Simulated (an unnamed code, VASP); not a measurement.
# Two plane-wave programs on CuO

Contents of INCAR:

```
PREC = Accurate
ENCUT = 520
EDIFF = 1E-6
ISMEAR = -1
SIGMA = 0.05
LREAL = F
LASPH = T
NELM = 80
ALGO = Normal
ISIF = 2
LWAVE = F
LCHARG = F
GGA = PE
NBANDS = 16
```

The input KPOINTS:

```
regular mesh
0
Gamma
  6 6 6
```

File POSCAR:

```
CuO
1.0
    2.8363251100      0.0000000000      0.0000000000
   -1.4181625500      2.4563296000      0.0000000000
    0.0000000000      0.0000000000      2.7681127800
Cu O
1 1
Direct
    0.0000000000      0.0000000000      0.0000000000
    0.6666666667      0.3333333333      0.5000000000
```

File input.yaml:

```yaml
crystal:
  lattice:
    - [2.83632511, 0.0, 0.0]
    - [-1.41816255, 2.4563296, 0.0]
    - [0.0, 0.0, 2.76811278]
  atoms:
    - { symbol: Cu, position: [0.0, 0.0, 0.0] }
    - { symbol: O, position: [0.6666666667, 0.3333333333, 0.5] }
hamiltonian:
  xc: pbe
  pseudopotentials: { kind: paw }
kpoints:
  mp_grid: { grid: [6, 6, 6] }
scf:
  occupations: { method: fermi_dirac, width: 0.05 }
output:
  forces: true
  stress: true
  eigenvalues: true
  write_density: true
  write_potential: true
  elf: true
  volumetric_format: npy
```

Measurements of this composition are mostly on another form, of space group No. 15.

Alike in both runs: task single point; functional PBE; k mesh 6 × 6 × 6; occupations fermi-dirac, width 0.05 eV; no spin polarisation.

|  | VASP | unnamed code |
| --- | --- | --- |
| version | VASP 6.6.1 | unnamed code |
| potentials or method | VASP PAW PBE potentials, release 64 (Cu, O) | unnamed-code PAW |
| plane-wave cutoff (eV) | 520 | 420 |
| valence electrons in the cell | 17 | 25 |

|  | VASP | unnamed code | unnamed code less VASP |
| --- | --- | --- | --- |
| gap on the k mesh at the Fermi level (eV) | none | none | - |
| pressure (GPa) | -0.2 | -0.4 | -0.19 |
| largest component of the traceless stress (GPa) | 6.86 | 6.87 | +0.012 |

A gap of «none» marks a metal or a gap that the smearing closes. With one functional, cell and mesh, what is left measures potentials, basis and numerics. The two sets of potentials don't hold the same shells in valence.

Caveats: an odd number of electrons without spin polarisation forces a metal; a magnetic or distorted state may lie lower; the run has no spin polarisation; the k mesh is coarse (spacing up to 0.43 Å⁻¹), so the values aren't converged (VASP); semilocal functionals often make such compounds metallic where correlation or magnetic order opens a gap, which also shifts bond lengths (VASP); the k mesh is coarse (spacing up to 0.43 Å⁻¹), so the values aren't converged, least of all with exact exchange (unnamed code); the pressure holds a Pulay correction of +0.7 GPa for the finite cutoff (unnamed code).

How long it took:

- unnamed code: 0.69 s of wall time on 2 threads of an Arm Neoverse V2, started by `dft run input.yaml --threads 2 --pin off --max-ram 5632MiB --backend cpu --events-out ev --progress --plain --runs-dir out`.

Each time is that of a single run on a shared host, so it is rough. A time includes anything else that the run computed. The unnamed code was a development build. These times show the scale of the cost.
